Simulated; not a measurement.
**Two states of CrHgF₆**

```xyz
8
Lattice="5.1404 -0.0545 0.0188 -2.6174 4.4572 0.0262 0.0488 -2.9152 4.7776" Properties=species:S:1:pos:R:3 pbc="T T T"
F    -0.8109    1.5195    3.9233
F     4.4498   -1.6666    3.7782
F     1.5979    0.1608    3.8426
F     3.5328    0.2710    0.9683
F    -1.5871    3.2717    1.1869
F     0.8080    1.4276    1.1110
Cr   -0.0635    0.1044    0.0311
Hg    2.6258   -1.4003    2.4266
```

Level: r2SCAN, with U = 2.19 eV and J = 0.65 eV on Cr d (all-electron-ortho-atomic projectors); 500 eV; 4×5×4 Γ-centred mesh; methfessel-paxton occupations (width 0.0123 eV); the program, fixed geometry.

State A: Cr7 up (collinear spin). State B: no moments (no spin polarisation).

Task: Compare the two self-consistent states.

Result: State A is lower by 298.5 meV an atom at zero smearing.

```tsv
state	free energy (meV/atom)	largest moment in a small sphere (μB)	net moment (μB/cell)	gap on mesh (eV)	pressure (GPa)	largest force (eV/Å)
A	0.0	1.63	2.00	0.64	-3.0	3.23
B	298.5	0.00	0.00	metal	-3.8	3.38
```

Origin: a strained cell with displaced atoms, so it need not be a known compound. Caveats: an odd or shifted mesh can miss the band edges, so this level's true gap may be smaller; no spin-orbit coupling, which can shift this gap by tenths of an eV; atoms or cell far from equilibrium; the Fermi level lies in a narrow band between gaps, which spin or distortion may split; the k mesh is coarse if the cell is a metal.

Of two timed runs behind this (inputs of 8 atoms), the shorter needed 5.4 min of wall time and the longer 5.7 min, on one thread (processor not recorded). The program was a development build.
